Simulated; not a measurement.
Antifluorite Rb2S was relaxed with 5 functionals in a plane-wave code, cell and atoms free, the symmetry of the start kept (meshes: PBE 6×6×6, r2SCAN 6×6×6, PBEsol 6×6×6, LDA 6×6×6, HSE06 4×4×4). Spin-unpolarised throughout; all numbers are computed.

The HSE06 result:
```
CELL_PARAMETERS angstrom
0.00000 3.88796 3.88796
3.88796 0.00000 3.88796
3.88796 3.88796 0.00000
ATOMIC_POSITIONS crystal
S 0.00000 0.00000 0.00000
Rb 0.25000 0.25000 0.25000
Rb 0.75000 0.75000 0.75000
```

It is cubic, Fm-3m (No. 225); conventional cell a = 7.776 Å, 39.18 Å³ an atom. S is surrounded by 8 Rb at 3.37 Å; Rb is surrounded by 4 S at 3.37 Å.

Problem. How does the cell change with PBEsol?

Solution. a = 7.674 Å; the volume differs by -3.9 % from HSE06's. S has 8 Rb at 3.32 Å; Rb has 4 S at 3.32 Å.

Problem. What lattice does PBE give?

Solution. a = 7.835 Å; the volume differs by +2.3 % from HSE06's. S has 8 Rb at 3.39 Å; Rb has 4 S at 3.39 Å.

Problem. Held at the r2SCAN cell, what mean stress do LDA and PBE find, and does its sign point to their own minimum?

Solution. Yes. LDA -1.62 GPa, and its relaxed volume is -9.0 % from r2SCAN's; PBE +0.41 GPa, and its relaxed volume is +2.6 % from r2SCAN's. Compression counts positive, so a positive stress asks for a larger cell.

Wall time of the runs with 3 atoms in the input: LDA single point, 1.6 s; PBE band structure, 2.6 s; PBE relaxation, 5.7 s; LDA relaxation, 5.8 s; PBEsol relaxation, 6.5 s; r2SCAN relaxation, 14 s; HSE06 relaxation, 43 s. They ran on 2 threads of Intel Xeon Platinum 8375C (Ice Lake). The times give a sense of scale, and aren't a controlled comparison. The hosts were shared with other jobs. The program was a development build.
